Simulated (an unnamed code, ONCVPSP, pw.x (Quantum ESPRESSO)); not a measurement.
## pw.x on sc Al: one setting changed

Potential: optimised norm-conserving Vanderbilt (ONCV), ONCVPSP 4.0.1.1 (patched build), LDA (Perdew-Wang 92); core [Ne], reference 3s2 3p1; waves: 3s: rc 2.05 bohr, ncon 3, nbas 8, qcut 2.5 1/bohr, 2 projectors, debl 1.2 Ha; 3p: rc 2.65 bohr, ncon 4, nbas 7, qcut 3.7 1/bohr, 3 projectors, debl 1 Ha; d scattering state at 0.47 Ha: rc 2.75 bohr, ncon 4, nbas 8, qcut 4.1 1/bohr, 2 projectors, debl 1.5 Ha; local part: polynomial inside 1.70 bohr (lpopt 4, dvloc0 3 Ha); core correction: Teter function, fcfact 5.25, rcfact 1.1.

The reference run (k-mesh 12³, cutoffs 110/440 Ry, Fermi–Dirac 0.01 Ry, mixing_beta 0.4, conv_thr 1e-9, no spin) gives -0.06 GPa at 19.228 Å³/atom, where all-electron LAPW gives 0.27 GPa. This run, with its own iteration cap, changes degauss to 0, a wrong or extreme entry chosen on purpose.

```
&control
  calculation='scf', prefix='x', pseudo_dir='./', outdir='./tmp', tstress=.true., disk_io='none'
/
&system
  ibrav=0, nat=1, ntyp=1, ecutwfc=110, ecutrho=440, nbnd=8,
  occupations='smearing', smearing='fd', degauss=0
/
&electrons
  conv_thr=1e-09, mixing_beta=0.4, electron_maxstep=70
/
ATOMIC_SPECIES
Al 1.0 Al.UPF
CELL_PARAMETERS angstrom
  2.67903284 0.00000000 0.00000000
  0.00000000 2.67903284 0.00000000
  0.00000000 0.00000000 2.67903284
ATOMIC_POSITIONS crystal
Al 0.0000 0.0000 0.0000
K_POINTS automatic
12 12 12 0 0 0
```

```bash
pw.x < Al.scf.in > Al.scf.out
```

Problem. How does the run end?

Solution. It stops with "set_occupations: smearing requires a value for gaussian broadening (degauss)".

```
Error in routine  set_occupations (1):
      smearing requires a value for gaussian broadening (degauss)
```

Run time: one of the runs behind this, made with ONCVPSP, took 5.1 s of wall time on one thread of Arm Neoverse N1. The command was `oncvpsp.x < Al.dat > Al.out`. The host was shared, so the time is rough. Quantum ESPRESSO was version 7.5.
